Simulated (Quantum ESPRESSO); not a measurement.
Runs of Quantum ESPRESSO 7.5 on HfScHgH4. Symmetry: I-4, No. 82, tetragonal system. Conventional cell: a = 4.791 Å, b = 4.791 Å, c = 9.066 Å, α = 90.00°, β = 90.00°, γ = 90.00°. Around Hf (site symmetry -4) lie 4 H at 1.97 Å. Around Sc (site symmetry -4) lie 4 H at 2.19 Å. Around Hg (site symmetry -4) lie 4 H at 2.15 Å. H (site symmetry 1) is surrounded by 1 Hf at 1.97 Å and 1 Hg at 2.15 Å and 1 Sc at 2.19 Å. The cell was built by a generator and needn't be a form met in nature.

```csv
task,level,potentials or basis,cutoff (eV),smearing,rVV10 parameter b,gap on the mesh (eV),pressure (GPa),largest force (eV/Å)
single point,PBE,SSSP 1.3 efficiency PBE,816,fermi-dirac 0.05 eV,-,none,-6.2,0.66
real-space fields,PW91,JTH 2.0 LDA,544,gaussian 0.2 eV,-,none,(a),0.68
real-space fields,PBE+rVV10,PseudoDojo 0.5 SR PBE standard,1061,cold 0.136 eV,6.3,none,-7.8,0.64
single point,OLYP,GBRV 1.5 LDA,612,fermi-dirac 0.2 eV,-,none,(b),0.71
```

Alike in all rows: no spin polarisation; cell as given; k mesh 8 × 8 × 8.

Problem. Fill in the values left out.

Solution. (a) -6.3; (b) -4.6.

Caveats: the potentials were made for another functional, which shifts forces and pressure (some runs); the cutoff is low for these files, which shifts pressure and relaxed volume (some runs); rVV10's parameter b was fitted to another functional (some runs); pairwise dispersion overbinds metals, which lowers pressure and volume (some runs).

A k mesh can miss the band edges, and the runs leave out spin-orbit coupling on Hf, Hg.

A gap of «none» marks a metal or a gap under the smearing width.

The runs don't all hold the same shells in valence.

Cost: 4 timed runs behind this (inputs of 7 atoms) took 3 to 9.4 min of wall time each, on one thread of Intel Xeon Platinum 8488C (Sapphire Rapids). For example: OLYP single point, 3 min; PBE single point, 4.8 min. This isn't a like-for-like benchmark. The hosts were shared with other jobs.
